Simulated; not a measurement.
Level of theory: DFT PBE, scalar-relativistic, plane waves, PAW. Cutoff 420 eV, Γ-centred meshes of about 0.25 Å⁻¹ or finer for metals and 0.3 Å⁻¹ for insulators (2π included), Gaussian smearing. These runs have no spin polarisation.

Temperature and zero-point effects are left out.

Compare these two cells of Cu₃RhN₄, each relaxed at this level.

A.

```yaml
crystal:
  lattice:
    - [4.50138, 0.00000, 0.00000]
    - [0.00000, 4.50138, 0.00000]
    - [0.00000, 0.00000, 4.50138]
  atoms:
    - { symbol: Cu, position: [0.50000, 0.50000, 0.00000] }
    - { symbol: Cu, position: [0.50000, 0.00000, 0.50000] }
    - { symbol: Cu, position: [0.00000, 0.50000, 0.50000] }
    - { symbol: Rh, position: [0.00000, 0.00000, 0.00000] }
    - { symbol: N, position: [0.75805, 0.75805, 0.24195] }
    - { symbol: N, position: [0.75805, 0.24195, 0.75805] }
    - { symbol: N, position: [0.24195, 0.75805, 0.75805] }
    - { symbol: N, position: [0.24195, 0.24195, 0.24195] }
```

B.

```yaml
crystal:
  lattice:
    - [-1.86851, 3.14130, 4.55145]
    - [1.86851, -3.14130, 4.55145]
    - [1.86851, 3.14130, -4.55145]
  atoms:
    - { symbol: Cu, position: [0.22658, 0.22658, 0.00000] }
    - { symbol: Cu, position: [0.77342, 0.77342, 0.00000] }
    - { symbol: Cu, position: [0.50000, 0.50000, 0.00000] }
    - { symbol: Rh, position: [0.00000, 0.50000, 0.50000] }
    - { symbol: N, position: [0.25458, 0.16216, 0.41674] }
    - { symbol: N, position: [0.74542, 0.83784, 0.58326] }
    - { symbol: N, position: [0.74542, 0.16216, 0.90758] }
    - { symbol: N, position: [0.25458, 0.83784, 0.09242] }
```

Question: Which form is favoured at zero pressure, and by what margin per atom?

Answer: B is lower, by 25 meV/atom. A has Cu and Rh ordered on zinc blende sites, space group P-43m (No. 215), 11.4 Å³/atom and no gap on its mesh; B has space group Immm (No. 71), 13.4 Å³/atom and no gap. Counting N atoms around Cu and Rh (those within 1.25 times the shortest such distance or 1.15 times the sum of covalent radii; a plus sign parts nearer from farther groups; the shortest distance is added where it is long for a bond; a slash parts the counts of unlike sites), A has Cu 4, Rh 4 and B has Cu 4/4+4 from 2.7 Å, Rh 4. B holds N–N pairs (shortest 1.21 Å); in A the shortest N–N distance is 3.08 Å. The lower one is the more open, so pressure narrows the difference. Even the lower one lies +0.76 eV/atom against the reference forms of the elements (uncorrected), so neither is stable at this level. In A, Cu is surrounded by 4 N at 1.97 Å; Rh is surrounded by 4 N at 1.89 Å; N is surrounded by 1 Rh at 1.89 Å and 3 Cu at 1.97 Å. In B, Cu on a site of symmetry mm2 is surrounded by 1 Cu at 2.49 Å, 4 N at 2.68 Å, 2 Rh at 2.78 Å and 4 N at 3.19 Å; around Rh lie 4 N at 2.04 Å and 4 Cu at 2.78 Å; around N lie 1 N at 1.21 Å, 1 Cu at 1.99 Å, 1 Rh at 2.04 Å, 1 N at 2.53 Å, 2 Cu at 2.68 Å, 1 Cu at 2.92 Å, 1 Rh at 2.95 Å, 1 N at 3.08 Å, 2 Cu at 3.19 Å, 1 N at 3.20 Å and 1 N at 3.31 Å; 1 more site not described. Both come from trial cells of a structure search.

The k mesh leaves some 4 meV/atom of noise in the energy of each metallic cell. Trial moments fell under 0.15 μB along the way in P-43m; another start might hold them. Cells relaxed within their symmetry can be saddle points.

Time and hardware: 3 of the runs behind this (PBE cell relaxation; inputs of 8 atoms) took 67 s to 7.1 min of wall time each, on one thread of Arm Neoverse V1. Launch command: `dft run input.yaml --threads 1 --pin off --max-ram 2560MiB --backend cpu --events-out ev --progress --plain --runs-dir out`. The hosts were shared with other jobs. The program was a development build.
